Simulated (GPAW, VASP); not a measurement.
Given: the input of a run of VASP 6.6.1 on CrBr2. Measurements of this composition are mostly on another form, of space group No. 12.

The input INCAR:

```
PREC = Accurate
ENCUT = 520
EDIFF = 1E-6
ISMEAR = 0
SIGMA = 0.05
LREAL = False
LASPH = True
NELM = 120
ALGO = Normal
ISIF = 2
LWAVE = False
LCHARG = True
ISPIN = 2
MAGMOM = 1.6 0 0
LORBIT = 11
LMAXMIX = 4
GGA = PE
LELF = True
LVHAR = True
NBANDS = 24
```

KPOINTS

```
Automatic mesh
0
Gamma
  6 6 3
```

The input POSCAR:

```
CrBr2
1.0
    3.9345972300      0.0000000000      0.0000000000
   -1.9672986100      3.4074611500      0.0000000000
    0.0000000000      0.0000000000      6.3473219400
Cr Br
1 2
Direct
    0.0000000000      0.0000000000      0.0000000000
    0.3333333333      0.6666666667      0.2520000000
    0.6666666667      0.3333333333      0.7480000000
```

Potentials or basis: VASP PAW PBE potentials, release 64 (Cr_pv, Br).

Command:

```bash
$ cat potpaw_PBE.64/Cr_pv/POTCAR potpaw_PBE.64/Br/POTCAR > POTCAR
$ mpirun -np 1 vasp_std > vasp.out
```

Problem. Translate it to GPAW 26.7.0 (ASE script). Potentials or basis there: GPAW PAW data sets (gpaw-data 1.2.1), cutoff 600 eV.

Solution. As run (cutoffs and basis follow the program's own potentials, and thresholds, step limits or extra output files can differ):

Contents of run.py:

```python
from ase import Atoms
from ase.dft.bandgap import bandgap
from ase.io import write
from ase.units import GPa
from gpaw import GPAW, PW

atoms = Atoms(['Cr', 'Br', 'Br'],
              cell=[[3.9345972267, 0.0, 0.0],
                    [-1.9672986133, 3.4074611519, 0.0],
                    [0.0, 0.0, 6.34732194]],
              scaled_positions=[[0.0, 0.0, 0.0],
                                [0.3333333333, 0.6666666667, 0.252],
                                [0.6666666667, 0.3333333333, 0.748]],
              pbc=True)
atoms.set_initial_magnetic_moments([1.6, 0.0, 0.0])

calc = GPAW(mode=PW(600),
            xc='PBE',
            kpts={'size': (6, 6, 3), 'gamma': True},
            occupations={'name': 'methfessel-paxton', 'order': 0, 'width': 0.05},
            nbands=21,
            convergence={'density': 1e-05, 'energy': 1e-05},
            maxiter=150,
            txt='gpaw.txt')
atoms.calc = calc
energy = atoms.get_potential_energy()
forces = atoms.get_forces()
stress = atoms.get_stress()
calc.write('gs.gpw')
write('result.traj', atoms)
print(f'Energy: {energy:.6f} eV')
print('Forces (eV/A):')
print(forces.round(4))
print('Stress (GPa):', (stress / GPa).round(3))
print('Moments:', calc.get_magnetic_moments().round(3))
print('Fermi level:', round(calc.get_fermi_level(), 4), 'eV')
print(f'Gap: {bandgap(calc)[0]:.4f} eV, direct: {bandgap(calc, direct=True)[0]:.4f} eV')
```

Potentials or basis: GPAW PAW data sets (gpaw-data 1.2.1), pw.

Launch:

```sh
$ OMP_NUM_THREADS=1 python run.py
```

Both were run:

|  | VASP | GPAW |
| --- | --- | --- |
| Pressure | -3.7 GPa | -3.8 GPa |
| Largest force | 0.825 eV/Å | 0.825 eV/Å |
| Net moment | 4.00 μB per cell | 4.00 μB per cell |

The potentials hold 26 and 20 valence electrons a cell.

The magnetic state is the one that the start led to; the real crystal's order can differ.

Pressure is positive in compression.

Wall times: PBE single point in GPAW, 41 s on one thread of Arm Neoverse V2. The hosts were shared with other jobs, which can slow a run.
